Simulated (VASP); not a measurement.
# Fe: elastic tensor

Fe, Im-3m (no. 229), 1 atom in the cell. PBEsol, elastic tensor by finite differences; PAW potentials Fe (PBE set).

Geometry: relaxed with this functional.

## Input

INCAR:
```
  PREC = Accurate
  ENCUT = 590
  EDIFF = 1E-8
  ISMEAR = 1
  SIGMA = 0.2
  LREAL = F
  LASPH = T
  ALGO = Normal
  NELM = 120
  LWAVE = F
  LCHARG = F
  GGA = PS
  ISPIN = 2
  MAGMOM = 3
  LORBIT = 11
  LMAXMIX = 4
  IBRION = 6
  NFREE = 2
  POTIM = 0.015
  NSW = 1
  ISIF = 3
  KPAR = 2
```

KPOINTS:
```
Automatic mesh
0
Gamma
  24 24 24
  0 0 0
```

POSCAR:
```
Fe
1.0
   -1.3929551819      1.3929551819      1.3929551819
    1.3929551819     -1.3929551819      1.3929551819
    1.3929551819      1.3929551819     -1.3929551819
Fe
1
Direct
    0.0000000000      0.0000000000      0.0000000000
```

Commands:
```
cat potpaw_PBE.64/Fe/POTCAR > POTCAR
mpirun -np 2 vasp_std > vasp.out
```

## Result

- Bulk modulus (GPa): 219.4
- Shear modulus (GPa): 100.1
- Young's modulus (GPa): 260.6
- Poisson's ratio: 0.302

Elastic tensor (GPa):

|  | xx | yy | zz | yz | xz | xy |
|---|---|---|---|---|---|---|
| xx | 317.1 | 170.5 | 170.5 | 0.0 | -0.0 | 0.0 |
| yy | 170.5 | 317.1 | 170.5 | 0.0 | -0.0 | -0.0 |
| zz | 170.5 | 170.5 | 317.1 | 0.0 | -0.0 | 0.0 |
| yz | 0.0 | 0.0 | 0.0 | 123.3 | 0.0 | -0.0 |
| xz | -0.0 | -0.0 | -0.0 | 0.0 | 123.3 | 0.0 |
| xy | 0.0 | -0.0 | 0.0 | -0.0 | 0.0 | 123.3 |

Limits: the cell was relaxed beforehand at a higher cutoff and on a dense mesh; whether these settings would do for relaxing it wasn't tried.

VASP 6.6.1 took 1077 s on 2 cores (Intel Xeon 6975P-C (Granite Rapids)), a shared host.
